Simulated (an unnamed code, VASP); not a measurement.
## Two plane-wave programs on YN

```
Y N
1.0
     0.00000    2.49914    2.80703
     2.49914    0.00000    2.80703
     2.49914    2.49914    0.00000
Y N
1 1
Cartesian
  0.0000 0.0000 0.0000
  1.2496 1.2496 1.4035
```

Change from the starting cell: epitaxial_xy strain -5.1%.

Alike in both runs: task single point; functional PBE; k mesh 8 × 8 × 8; occupations fermi-dirac, width 0.02 eV; no spin polarisation.

|  | VASP | unnamed code |
| --- | --- | --- |
| version | VASP 6.6.1 | unnamed code |
| potentials or method | VASP PAW PBE potentials, release 64 (Y_sv, N) | plane waves, PAW |
| plane-wave cutoff (eV) | 520 | 420 |
| valence electrons in the cell | 16 | 16 |

The unnamed code gave:

```
gap on the k mesh at the Fermi level (eV)       : 1.84
pressure (GPa)                                  : 4.9
largest component of the traceless stress (GPa) : 4.13
```

Q: What did VASP give for the same quantities?

A: gap on the k mesh at the Fermi level (eV): 1.84; pressure (GPa): 4.8; largest component of the traceless stress (GPa): 4.15.

The functional is the same, so the differences come from potentials, cutoffs and numerics.

A k mesh can miss the band edges.

Cost of the runs:

- unnamed code: 1.6 s of wall time on 4 threads (processor not recorded), started by `dft run input.yaml --threads 4 --pin off --max-ram 3686MiB --backend cpu --events-out ev --progress --plain --runs-dir out`.

Each run was timed once on a shared host, so it is rough. A run may also have computed things that aren't shown. The unnamed code was a development build.
